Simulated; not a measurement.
**Guessed and relaxed cells of Pr3Br2**

A trial structure of Pr3Br2 was built thus: random cell by space group and Wyckoff sites (Pm-3m, No. 221). Its size is a rough estimate.

start.cif

```cif
data_structure
_symmetry_space_group_name_H-M 'P 1'
_symmetry_Int_Tables_number 1
_cell_length_a 4.7209
_cell_length_b 4.7209
_cell_length_c 4.7209
_cell_angle_alpha 90.000
_cell_angle_beta 90.000
_cell_angle_gamma 90.000
_cell_volume 105.21
loop_
_atom_site_label
_atom_site_type_symbol
_atom_site_fract_x
_atom_site_fract_y
_atom_site_fract_z
_atom_site_occupancy
Pr1 Pr 0.00000 0.50000 0.50000 1
Pr2 Pr 0.50000 0.00000 0.50000 1
Pr3 Pr 0.50000 0.50000 0.00000 1
Br1 Br 0.00000 0.00000 0.00000 1
Br2 Br 0.50000 0.50000 0.50000 1
```

Method: DFT PBE, scalar-relativistic, plane waves, PAW, and for the lanthanide a 4f-in-core norm-conserving potential. Cutoff 660 eV, Gaussian smearing, Γ-centred meshes. Cell and atoms relax first on a coarse mesh and then on a finer one. In between, the cell is made exact in the group found at 0.06 Å. In metals the finer mesh still leaves noise of several meV/atom or more. The steps can't lower the symmetry of their start. No spin polarisation.

end.cif

```cif
data_structure
_symmetry_space_group_name_H-M 'P 1'
_symmetry_Int_Tables_number 1
_cell_length_a 5.6561
_cell_length_b 5.6561
_cell_length_c 5.6561
_cell_angle_alpha 90.000
_cell_angle_beta 90.000
_cell_angle_gamma 90.000
_cell_volume 180.95
loop_
_atom_site_label
_atom_site_type_symbol
_atom_site_fract_x
_atom_site_fract_y
_atom_site_fract_z
_atom_site_occupancy
Pr1 Pr 0.00000 0.50000 0.50000 1
Pr2 Pr 0.50000 0.00000 0.50000 1
Pr3 Pr 0.50000 0.50000 0.00000 1
Br1 Br 0.00000 0.00000 0.00000 1
Br2 Br 0.50000 0.50000 0.50000 1
```

The symmetry stays Pm-3m (No. 221). The volume per atom grows by 72.0 %, from 21.0 to 36.2 Å³. The shortest distance goes from 2.36 Å (Pr–Br) to 2.83 Å (Pr–Br). The energy falls by about 2.0 eV/atom (the start's value is from the coarse mesh).

```
Volume per atom                          : 36.19 Å³
Density                                  : 5.35 g/cm³
Formation energy                         : −0.19 eV/atom
Gap on the 8×8×8 mesh of the 5-atom cell : 0 eV (a metal)
```

The zero of energy is the elements' standard structures at the same level; no fitted shifts are applied. The references include crystalline Br.

The last run used Gaussian smearing of 0.10 eV. An odd number of valence electrons (the lanthanide is held trivalent, its 4f shell in the core) allows no gap without spin; another valence of the lanthanide, a larger cell or a magnetic state could open one. The cell is a metal run without spin; a magnetic state may lie lower. The reference form of Br is held partly by dispersion forces, which this level lacks. A structure relaxed within its symmetry needn't be a true minimum. In all, the 3 runs took 120 s on 1 thread of Arm Neoverse V1, with other jobs on the host. Another cell of Pr3Br2 relaxed alike, in P-3m1, lies 0.76 eV/atom lower, so this cell isn't the stable form at this level.

The lanthanide is trivalent by construction, without f bands, f moments or other valences. The reference runs of the other elements, and any phases without the lanthanide, used 420 eV, which shifts energies against them by under 10 meV/atom. The lanthanide's reference is the lowest of its hcp, dhcp and fcc cells.
